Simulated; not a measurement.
**BeZn3Se4: from a guess to a relaxed structure**

Computed with DFT PBE, scalar-relativistic, plane waves, PAW. Cutoff 420 eV, Gaussian smearing, Γ-centred meshes. Cell and atoms relax first on a coarse mesh, the cell is then made exact in the group found at 0.06 to 0.08 Å, and last on a converged mesh; the steps can't lower the symmetry of their start. No spin polarisation.

This trial cell of BeZn3Se4 was written down by chemical analogy (Pmn2_1, No. 31). Its size is a guess.

```
Be Zn Se
1.0
     7.62000    0.00000    0.00000
     0.00000    6.60000    0.00000
     0.00000    0.00000    6.22000
Be Zn Se
2 6 8
Direct
  0.00000 0.83000 0.00000
  0.50000 0.17000 0.50000
  0.50000 0.83000 0.00000
  0.75000 0.67000 0.50000
  0.25000 0.67000 0.50000
  0.00000 0.17000 0.50000
  0.75000 0.33000 0.00000
  0.25000 0.33000 0.00000
  0.00000 0.83000 0.36000
  0.25000 0.67000 0.87500
  0.75000 0.67000 0.87500
  0.50000 0.83000 0.37500
  0.50000 0.17000 0.86000
  0.75000 0.33000 0.37500
  0.25000 0.33000 0.37500
  0.00000 0.17000 0.87500
```

Energies over the elements count from the elements' standard structures at the same level, with no fitted energy shifts.

Question: Describe the relaxed structure.

Answer: The symmetry stays Pmn2_1 (No. 31). The volume per atom grows by 11.7 %, from 19.6 to 21.8 Å³. The shortest distance goes from 2.24 Å (Be–Se) to 2.25 Å (Be–Se). Conventional cell: a = 7.887 Å, b = 6.828 Å, c = 6.488 Å. Around Be lie 4 Se at 2.25–2.26 Å; around Zn on a site of symmetry m lie 4 Se at 2.47–2.50 Å; around Zn on a site of symmetry 1 lie 4 Se at 2.46–2.48 Å; Se on a site of symmetry m has 1 Be at 2.26 Å and 3 Zn at 2.46–2.47 Å; around Se on a site of symmetry 1 lie 1 Be at 2.26 Å and 3 Zn at 2.48–2.50 Å; 1 more site not described.

```
Be Zn Se
1.0
     7.88656    0.00000    0.00000
     0.00000    6.82841    0.00000
     0.00000    0.00000    6.48801
Be Zn Se
2 6 8
Direct
  0.00000 0.83046 0.99720
  0.50000 0.16954 0.49720
  0.50000 0.84142 0.99818
  0.74881 0.66963 0.49979
  0.25119 0.66963 0.49979
  0.00000 0.15858 0.49818
  0.75119 0.33037 0.99979
  0.24881 0.33037 0.99979
  0.00000 0.82683 0.34583
  0.23474 0.67545 0.88172
  0.76526 0.67545 0.88172
  0.50000 0.85873 0.38077
  0.50000 0.17317 0.84583
  0.73474 0.32455 0.38172
  0.26526 0.32455 0.38172
  0.00000 0.14127 0.88077
```

Question: How does it come out in energy, and is it a metal?

Answer: The energy over the elements is −0.721 eV/atom and the gap on the 4×4×4 mesh of the 16-atom cell is 1.76 eV.

It lies below the elements, which doesn't yet make it stable against other compounds or structures.

The last run used Gaussian smearing of 0.02 eV. Kohn–Sham gaps at this level usually fall short of measured ones. The reference form of Se is held partly by dispersion forces, which this level lacks. A later test with randomly moved atoms came back to the same energy, though modes that don't fit the test's cell weren't probed.

Cost: of two of the runs behind this (PBE cell relaxation; inputs of 16 atoms), the shorter took 2.1 min of wall time and the longer 10 min, on one thread of Intel Xeon at 2.7 GHz. Launch command: `dft run input.yaml --threads 1 --pin off --max-ram 2560MiB --backend cpu --events-out ev --progress --plain --runs-dir out`. The hosts were shared with other jobs. The program was a development build.
